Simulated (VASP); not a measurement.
# B10N9 in VASP: single point with PBE

Aim: the single point of B10N9 with PBE.

Program: VASP 6.6.1. These are calculated values, not measurements. Logs are shortened: lines on timing, memory, paths and dates and some standing lists are left out, and cuts for length are marked.

### Step 1. Starting point

The cell holds a slab with vacuum, 19 atoms: a = 7.530 Å, b = 7.530 Å, c = 11.000 Å, α = 90.00°, β = 90.00°, γ = 120.00°.

The cell was built by a generator and needn't be a form met in nature.

### Step 2. Single point, PBE, collinear spin, typed start

Contents of INCAR:

```
SYSTEM = B10N9
PREC = Accurate
ENCUT = 520
EDIFF = 1E-6
ISMEAR = 0
SIGMA = 0.05
LREAL = Auto
LASPH = .True.
NELM = 150
ALGO = Normal
ISIF = 2
LWAVE = .False.
LCHARG = .True.
ISPIN = 2
MAGMOM = 0 0 0 0 0 0 0 0 0 1 0 0 0 0 0 0 0 0 0
LORBIT = 11
GGA = PE
LELF = .True.
LVHAR = .True.
NBANDS = 56
```

Contents of KPOINTS:

```
Automatic mesh
0
Gamma
  2 2 1
  0 0 0
```

Contents of POSCAR:

```
B10N9
1.0
    7.5300000000      0.0000000000      0.0000000000
   -3.7650000000      6.5211710000      0.0000000000
    0.0000000000      0.0000000000     11.0000000000
B N
10 9
Direct
   -0.0032769795      0.0048217224      0.0846485724
   -0.0032962736      0.3378734764      0.0846988337
   -0.0033574444      0.6713083377      0.0804221848
    0.3274336304      0.0038884223      0.0870781568
    0.3195618366      0.3327563178      0.1196575069
    0.3274440213      0.6695189313      0.0871796933
    0.6632979239      0.0046411728      0.0878055648
    0.6669449878      0.3358068307      0.0891029659
    0.6669613944      0.6771431281      0.0890128472
    0.4868012799      0.4161281526      0.2479158031
    0.2160815491      0.1125216055      0.0909013917
    0.2160809365      0.4495294910      0.0909806180
    0.2181583518      0.7820545919      0.0810640267
    0.5515592333      0.1156535571      0.0894791606
    0.5570189867      0.4514898379      0.1058515606
    0.5515613639      0.7818826974      0.0894808807
    0.8843020614      0.1151422501      0.0865803256
    0.8853514904      0.4489114657      0.0799973425
    0.8853579501      0.7824332113      0.0799608646
```

Potentials or basis: VASP PAW PBE potentials, release 64 (B, N).

Command:

```bash
$ cat potpaw_PBE.64/B/POTCAR potpaw_PBE.64/N/POTCAR > POTCAR
$ mpirun -np 1 vasp_std > vasp.out
```

OUTCAR:

```text
SYSTEM = B10N9
   PREC = Accurate
   ENCUT = 520
   EDIFF = 1E-6
   ISMEAR = 0
   LREAL = Auto
   LASPH = .True.
   NELM = 150
   ISIF = 2
   ISPIN = 2
   LORBIT = 11
   GGA = PE

 ion  position               nearest neighbor table
   1  0.997  0.005  0.085-  11 1.43  19 1.45  17 1.45
   2  0.997  0.338  0.085-  12 1.43  18 1.45  17 1.45
   3  0.997  0.671  0.080-  13 1.44  18 1.45  19 1.45
   4  0.327  0.004  0.087-  11 1.44  13 1.45  14 1.46
   5  0.320  0.333  0.120-  12 1.47  11 1.47  15 1.56  10 1.78
   6  0.327  0.670  0.087-  12 1.44  13 1.45  16 1.46
   7  0.663  0.005  0.088-  17 1.44  14 1.45  16 1.45
   8  0.667  0.336  0.089-  18 1.43  14 1.44  15 1.48
   9  0.667  0.677  0.089-  19 1.43  16 1.44  15 1.48
  10  0.487  0.416  0.248-  15 1.63   5 1.78
  11  0.216  0.113  0.091-   1 1.43   4 1.44   5 1.47
  12  0.216  0.450  0.091-   2 1.43   6 1.44   5 1.47
  13  0.218  0.782  0.081-   3 1.44   6 1.45   4 1.45
  14  0.552  0.116  0.089-   8 1.44   7 1.45   4 1.46
  15  0.557  0.451  0.106-   8 1.48   9 1.48   5 1.56  10 1.63
  16  0.552  0.782  0.089-   9 1.44   7 1.45   6 1.46
  17  0.884  0.115  0.087-   7 1.44   2 1.45   1 1.45
  18  0.885  0.449  0.080-   8 1.43   3 1.45   2 1.45
  19  0.885  0.782  0.080-   9 1.43   3 1.45   1 1.45

  LATTYP: Found a hexagonal cell.
 ALAT       =     7.5300000000
 C/A-ratio  =     1.4608233732

  Lattice vectors:

 A1 = (   7.5300000000,   0.0000000000,   0.0000000000)
 A2 = (  -3.7650000000,   6.5211710000,   0.0000000000)
 A3 = (   0.0000000000,   0.0000000000,  11.0000000000)

Analysis of symmetry for initial positions (statically):
=====================================================================
 Subroutine PRICEL returns:
 Original cell was already a primitive cell.

 Routine SETGRP: Setting up the symmetry group for a
 hexagonal supercell.

 Subroutine GETGRP returns: Found  1 space group operations
 (whereof  1 operations were pure point group operations)
 out of a pool of 24 trial point group operations.

The static configuration has the point symmetry C_1 .

Analysis of symmetry for dynamics (positions and initial velocities):
=====================================================================
 Subroutine PRICEL returns:
 Original cell was already a primitive cell.

 Routine SETGRP: Setting up the symmetry group for a
 hexagonal supercell.

 Subroutine GETGRP returns: Found  1 space group operations
 (whereof  1 operations were pure point group operations)
 out of a pool of 24 trial point group operations.

The dynamic configuration has the point symmetry C_1 .

Analysis of structural, dynamic, and magnetic symmetry:
=====================================================================
 Subroutine PRICEL returns:
 Original cell was already a primitive cell.

 Routine SETGRP: Setting up the symmetry group for a
 hexagonal supercell.

 Subroutine GETGRP returns: Found  1 space group operations
 (whereof  1 operations were pure point group operations)
 out of a pool of 24 trial point group operations.

The overall configuration has the point symmetry C_1 .

 Subroutine INISYM returns: Found  1 space group operations
 (whereof  1 operations are pure point group operations),
 and found     1 'primitive' translations

----------------------------------------------------------------------------------------

                                     Primitive cell

  volume of cell :     540.1486

  direct lattice vectors                    reciprocal lattice vectors
     7.530000000  0.000000000  0.000000000     0.132802125  0.076673346  0.000000000
    -3.765000000  6.521171000  0.000000000     0.000000000  0.153346692  0.000000000
     0.000000000  0.000000000 11.000000000     0.000000000  0.000000000  0.090909091

  length of vectors
     7.530000000  7.529999748 11.000000000     0.153346687  0.153346692  0.090909091

  position of ions in fractional coordinates (direct lattice)
     0.996723020  0.004821722  0.084648572
     0.996703726  0.337873476  0.084698834
     0.996642556  0.671308338  0.080422185
     0.327433630  0.003888422  0.087078157
     0.319561837  0.332756318  0.119657507
[... 71 lines left out ...]
   total plane-waves  NPLWV = 263424
   dimension x,y,z NGX =    56 NGY =   56 NGZ =   84
   dimension x,y,z NGXF=   112 NGYF=  112 NGZF=  168
   ions per type =              10   9
   NGX,Y,Z   is equivalent  to a cutoff of  12.36, 12.36, 12.70 a.u.
   NGXF,Y,Z  is equivalent  to a cutoff of  24.73, 24.73, 25.39 a.u.
 SYSTEM =  B10N9
   PREC   = accura    normal or accurate (medium, high low for compatibility)
   ISTART =      0    job   : 0-new  1-cont  2-samecut
   ICHARG =      2    charge: 1-file 2-atom 10-const
   ISPIN  =      2    spin polarized calculation?
   LNONCOLLINEAR =      F non collinear calculations
   LSORBIT =      F    spin-orbit coupling
   LASPH  =      T    aspherical Exc in radial PAW
   ENCUT  =  520.0 eV  38.22 Ry    6.18 a.u.  14.00 14.00 20.45*2*pi/ulx,y,z
   NELM   =    150;   NELMIN=  2; NELMDL= -5     # of ELM steps
   EDIFF  = 0.1E-05   stopping-criterion for ELM
   LREAL  =      T    real-space projection
   EDIFFG = 0.1E-04   stopping-criterion for IOM
   NSW    =      0    number of steps for IOM
   IBRION =     -1    ionic relax: 0-MD 1-quasi-New 2-CG
   NFREE  =      0    steps in history (QN), initial steepest desc. (CG)
   ISIF   =      2    stress and relaxation
   ISYM   =      2    0-nonsym 1-usesym 2-fastsym
   POTIM  = 0.5000    time-step for ionic-motion
   TEBEG  =    0.0;   TEEND  =   0.0 temperature during run
   PSTRESS=    0.0 pullay stress
   NELECT =      75.0000    total number of electrons
   NUPDOWN=      -1.0000    fix difference up-down
   EMIN   =  10.00;   EMAX   =-10.00  energy-range for DOS
   EFERMI =   0.00;   METHOD = LEGACY
   ISMEAR =     0;   SIGMA  =   0.05  broadening in eV -4-tet -1-fermi 0-gaus
   EFERMI_NEDOS =   21; number of points for ismear=-14 and -15
   IALGO  =     38    algorithm
   IMIX   =      4    mixing-type and parameters
     AMIX     =   0.40;   BMIX     =  1.00
     AMIX_MAG =   1.60;   BMIX_MAG =  1.00
  volume/ion in A,a.u.               =      28.43       191.85
  Fermi-wavevector in a.u.,A,eV,Ry     =   0.847730  1.601977  9.777772  0.718646
  Thomas-Fermi vector in A             =   1.963282
   LORBIT       =     11    0 simple, 1 ext, 2 COOP (PROOUT), +10 PAW based schemes
   GGA     = PE    functional components
   LHFCALC =     F    Hartree Fock is set to
   AEXX    =    0.0000 exact exchange contribution
   IVDW    =     0    specifies the selected vdW correction
   LEPSILON=     F    determine dielectric tensor
   LRPA    =     F    only Hartree local field effects (RPA)
 spin polarized calculation
 Gauss-broadening in eV      SIGMA  =   0.05
  energy-cutoff  :      520.00
  volume of cell :      540.15
 maximum number of plane-waves:     14526
   NGX = 29   NGY = 29   NGZ = 41

 number of electron      75.0000002 magnetization       1.0000000

 Free energy of the ion-electron system (eV)
  ---------------------------------------------------
  ext. energy  EPLUGINS =         0.00000000
  ---------------------------------------------------
  free energy    TOTEN  =      -159.50243330 eV

  energy without entropy =     -159.50243330  energy(sigma->0) =     -159.50243330

 E-fermi :  -1.4439     XC(G=0):  -4.1674

 val. band max:       -1.6995389053   @ k =   0.5000  -0.0000   0.0000
 cond. band min:      -0.5500380837   @ k =   0.0000   0.5000   0.0000
 fundamental gap:      1.1495008215
 Fermi energy:        -1.4438765900

 spin component 1

 k-point     1 :       0.0000    0.0000    0.0000
  band No.  band energies     occupation
      1     -21.5841      1.00000
      2     -20.2242      1.00000
      3     -19.5069      1.00000
      4     -19.4727      1.00000
      5     -19.3371      1.00000
      6     -19.3186      1.00000
[... 197 lines left out ...]
     48       3.6569      0.00000
     49       3.8331      0.00000
 Fermi energy:        -1.4438765900

 spin component 2

 k-point     1 :       0.0000    0.0000    0.0000
  band No.  band energies     occupation
      1     -21.5368      1.00000
      2     -20.1648      1.00000
      3     -19.5007      1.00000
      4     -19.4648      1.00000
      5     -19.3227      1.00000
      6     -19.2897      1.00000
[... 197 lines left out ...]
     48       3.7216      0.00000
     49       3.8999      0.00000
 [bands above 49 left out]

------------------------ aborting loop because EDIFF is reached ----------------------------------------

  FORCE on cell =-STRESS in cart. coord.  units (eV):
  Direction    XX          YY          ZZ          XY          YZ          ZX
  --------------------------------------------------------------------------------------
  -------------------------------------------------------------------------------------
  Total        3.9702307      3.5032995     -0.1894018      0.3957907      0.0070695      0.0038854
  in kB       11.7764144     10.3914129     -0.5617996      1.1739860      0.0209694      0.0115247
  external PRESSURE =       7.2020092 kB  Pullay stress =       0.0000000 kB

 VOLUME and BASIS-vectors are now :
 -----------------------------------------------------------------------------
  energy-cutoff  :      520.00
  volume of cell :      540.15
      direct lattice vectors                 reciprocal lattice vectors
     7.530000000  0.000000000  0.000000000     0.132802125  0.076673346  0.000000000
    -3.765000000  6.521171000  0.000000000     0.000000000  0.153346692  0.000000000
     0.000000000  0.000000000 11.000000000     0.000000000  0.000000000  0.090909091

 POSITION                                       TOTAL-FORCE (eV/Angst)
 -----------------------------------------------------------------------------------
      7.48717      0.03144      0.93113        -0.005931     -0.002613     -0.000704
      6.23309      2.20333      0.93169        -0.000400      0.000243     -0.002056
      4.97724      4.37772      0.88464        -0.001096      0.001180     -0.002147
      2.45094      0.02536      0.95786        -0.000338      0.001011      0.003250
      1.15347      2.16996      1.31623         0.010005      0.007113     -0.001142
     -0.05509      4.36605      0.95898         0.001045     -0.005258     -0.006965
[... 11 lines left out ...]
      4.97655      2.92743      0.87997        -0.002509     -0.003173      0.003165
      3.72088      5.10238      0.87957        -0.001151     -0.002366     -0.000711
 -----------------------------------------------------------------------------------
    total drift:                               -0.005977     -0.003415     -0.000138

  FREE ENERGIE OF THE ION-ELECTRON SYSTEM (eV)
  ---------------------------------------------------
  free  energy   TOTEN  =      -159.5024332996 eV

  energy  without entropy=     -159.5024332996  energy(sigma->0) =     -159.50243330

 total charge

# of ion       s       p       d       tot
------------------------------------------
    1        0.743   1.428   0.000   2.171
    2        0.743   1.428   0.000   2.171
    3        0.741   1.416   0.000   2.158
    4        0.740   1.417   0.000   2.157
    5        0.698   1.412   0.000   2.110
    6        0.740   1.417   0.000   2.157
[... 11 lines left out ...]
   18        1.226   2.798   0.000   4.024
   19        1.226   2.798   0.000   4.024
--------------------------------------------------
tot         18.499  38.626   0.000  57.125

 magnetization (x)

# of ion       s       p       d       tot
------------------------------------------
    1        0.000   0.004   0.000   0.005
    2        0.000   0.004   0.000   0.004
    3        0.000   0.003   0.000   0.003
    4        0.000   0.005   0.000   0.006
    5        0.014   0.116   0.000   0.130
    6        0.000   0.005   0.000   0.006
[... 11 lines left out ...]
   18       -0.000   0.001   0.000   0.001
   19       -0.000   0.001   0.000   0.001
--------------------------------------------------
tot          0.054   0.507   0.000   0.561
```

Wall time 6.8 min (1 thread of Intel Xeon 6975P-C (Granite Rapids), shared host); peak memory 0.81 GiB.

What came out:

* Free energy: -159.5024 eV
* Largest force: 0.014 eV/Å
* Band gap on the k mesh: 1.15 eV, indirect (least direct gap 1.20 eV)
* Net moment: 1.00 μB per cell
* Site moments: B +0.01, +0.00, +0.13, +0.30; N +0.02, +0.00, +0.01, +0.03 μB
* Valence electrons inside the program's atomic spheres: B 2.17, 2.16, 2.11, 1.61; N 4.02, 4.01, 3.99

Forces on the atoms (eV/Å):
```
B   -0.006 -0.003 -0.001
B    0.000  0.000 -0.002
B   -0.001  0.001 -0.002
B    0.000  0.001  0.003
B    0.010  0.007 -0.001
B    0.001 -0.005 -0.007
B   -0.002 -0.004 -0.004
B    0.005 -0.006 -0.011
B   -0.007 -0.002  0.001
B    0.000  0.003  0.012
N    0.003 -0.004  0.000
N   -0.004  0.005  0.003
N    0.000  0.003  0.001
N    0.001  0.000  0.000
N    0.000  0.007  0.005
N    0.001  0.003 -0.001
N    0.004  0.001  0.000
N   -0.003 -0.003  0.003
N   -0.001 -0.002 -0.001
```

Caveat: the k mesh is coarse (spacing up to 0.48 Å⁻¹), so the values aren't converged.
